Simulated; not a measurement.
All numbers below come from DFT PBE, scalar-relativistic, plane waves, PAW. Settings: cutoff 420 eV, Γ-centred meshes spaced at most about 0.3 Å⁻¹, and about 0.25 Å⁻¹ or finer for metals (2π included), Gaussian smearing. No spin polarisation.

Temperature and zero-point effects are left out.

Two forms of Tl2Zn were relaxed alike.

A.

```cif
data_structure
_symmetry_space_group_name_H-M 'P-1'
_symmetry_Int_Tables_number 2
_cell_length_a 3.4609
_cell_length_b 6.2188
_cell_length_c 8.0478
_cell_angle_alpha 73.201
_cell_angle_beta 77.742
_cell_angle_gamma 89.607
_cell_volume 161.76
loop_
_atom_site_label
_atom_site_type_symbol
_atom_site_symmetry_multiplicity
_atom_site_Wyckoff_symbol
_atom_site_fract_x
_atom_site_fract_y
_atom_site_fract_z
_atom_site_occupancy
Zn1 Zn 2 i 0.26253 0.66441 0.96974 1
Tl1 Tl 2 i 0.35928 0.15253 0.78461 1
Tl2 Tl 2 i 0.92848 0.70319 0.62810 1
```

B.

```cif
data_structure
_symmetry_space_group_name_H-M 'I4/mmm'
_symmetry_Int_Tables_number 139
_cell_length_a 4.9540
_cell_length_b 4.9540
_cell_length_c 6.9370
_cell_angle_alpha 90.000
_cell_angle_beta 90.000
_cell_angle_gamma 90.000
_cell_volume 170.25
loop_
_atom_site_label
_atom_site_type_symbol
_atom_site_symmetry_multiplicity
_atom_site_Wyckoff_symbol
_atom_site_fract_x
_atom_site_fract_y
_atom_site_fract_z
_atom_site_occupancy
Zn1 Zn 2 a 0.00000 0.00000 0.00000 1
Tl1 Tl 4 d 0.50000 0.00000 0.25000 1
```

Task: Which form is favoured at zero pressure, and by what margin per atom?

Result: A is lower, by 49 meV/atom. A has space group P-1 (No. 2), 27.0 Å³/atom and no gap on its mesh; B has space group I4/mmm (No. 139), 28.4 Å³/atom and no gap. Counting all near atoms (those within 1.25 times the shortest distance at each site; a plus sign parts nearer from farther groups; a slash parts the counts of unlike sites), A has Tl 3+4/13, Zn 2+5 and B has Tl 4+6, Zn 8. The denser one is the lower, and pressure would at first widen the difference. Even the lower one lies +0.08 eV/atom against the reference forms of the elements (uncorrected), so neither is stable at this level. In A, around Zn lie 2 Zn at 2.61–2.62 Å, 6 Tl at 2.96–3.31 Å, 2 Zn at 3.46 Å and 1 Tl at 3.87 Å; Tl on its first site has 3 Zn at 2.96–3.06 Å, 10 Tl at 3.46–3.81 Å and 1 Zn at 3.87 Å; around Tl on its second site lie 3 Zn at 3.14–3.31 Å and 10 Tl at 3.46–3.81 Å. In B, Zn has 8 Tl at 3.02 Å; Tl is surrounded by 4 Zn at 3.02 Å and 6 Tl at 3.47–3.50 Å. Origin: A, invented, then shaken at random and relaxed again; B, invented. The lowest form computed isn't among them: it has space group P-1 (No. 2), 26.7 Å³/atom and lies 14 meV/atom below the best shown.

These runs have no spin–orbit coupling, which can matter for Tl. Cells relaxed within their symmetry can be saddle points. Some types were kept out of the candidates beforehand, so the set may lack a known form.
